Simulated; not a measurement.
Single point with PBE, no spin polarisation. Cutoff 420 eV, PAW datasets, 2×4×2 Γ-centred k mesh, fermi-dirac filling (width 0.1 eV).

Computed maps in the lattice plane spanned by a (left to right, 8.27 Å, 25 points from zero) and c (bottom to top, 10.87 Å, 26 points from zero), 90° apart, at height 0.769 along b. The fields are smooth PAW ones with compensation charges, not the true ones near nuclei.

Valence density. Digits on a logarithmic scale: 0 up to 0.03 e/Å³, each further digit a factor of 1.6, 9 from 1.3 e/Å³ up:
```
9753344443211100012468999
8644578875311111112357999
6445799998521111111245676
3335899998632222111123444
1124799998521122222222222
0013578875311112345553210
0111234442100013578987420
1111111111000014799999631
1111111122222124799899631
1111112345554334699998531
0111113467886543467875310
1100124689999643233432211
2211124699999653211122233
5432123579998643111234555
7643212456765432111346788
9764211234443211012457999
9864211122222100012468999
9764211223322100002457999
7643222345544310001346777
5432124567776431001234555
2211235689997642100112333
1101235799999753100011222
2111235799998643100012233
4322234678987542000134555
6542223456665421001346787
9643222334433210002358999
```

ELF. Ten even steps from '0' (0.00) to '9' (0.88):
```
5751013310000000002788422
7731489996100000001588755
7512997799500111100268888
6205981089710121100014777
1004997799600111000000012
0001699997200000025752000
0000024541000001599999500
0010000000000003997489820
0111000013553004992059820
0000001478887401899899710
0000003788777730279997200
0000016885236751002320000
4210027883425652000001344
7752016887446542000147777
5785103788765421001577555
3687300256654210003776300
1578300011211000014875100
3687200123322100004786411
5775112577776520001577655
7641126876667762000147777
3210157652135773000012444
1000157520004784000000111
2100157530015784000012343
5310036654456873000157776
6531013676677741001588776
6652000013554210002788523
```

Question: The cell is RbTeAs. Which atoms lie within 0.2 Å of this plane, and where (fractions of a and c)?

Answer: Rb at (0.26, 0.85), Rb at (0.75, 0.66), As at (0.41, 0.51), As at (0.93, 0.97), Te at (0.39, 0.14), Te at (0.94, 0.35). The whole cell:
```
CELL_PARAMETERS angstrom
8.26803 -0.00875 -0.00110
-0.00466 4.39907 0.00841
-0.00145 0.02077 10.87368
ATOMIC_POSITIONS crystal
Rb 0.23033 0.24581 0.33367
Rb 0.26371 0.80324 0.84606
Rb 0.71060 0.18042 0.16616
Rb 0.75389 0.78126 0.66100
As 0.11657 0.21609 0.02993
As 0.40661 0.76851 0.50814
As 0.59472 0.23278 0.45759
As 0.92849 0.73662 0.96844
Te 0.09017 0.28692 0.64778
Te 0.39206 0.73471 0.14381
Te 0.57369 0.21387 0.84980
Te 0.94270 0.72914 0.34756
```

Origin: a cell with some sites substituted, so it need not be a known compound. Caveats: many states at the Fermi level without spin polarisation, so a magnetic state may lie lower; the k mesh is coarse if the cell is a metal; atoms or cell far from equilibrium.

The run behind this (12 atoms in its input) took 1.8 min on 2 threads (processor not recorded). The program was a development build.
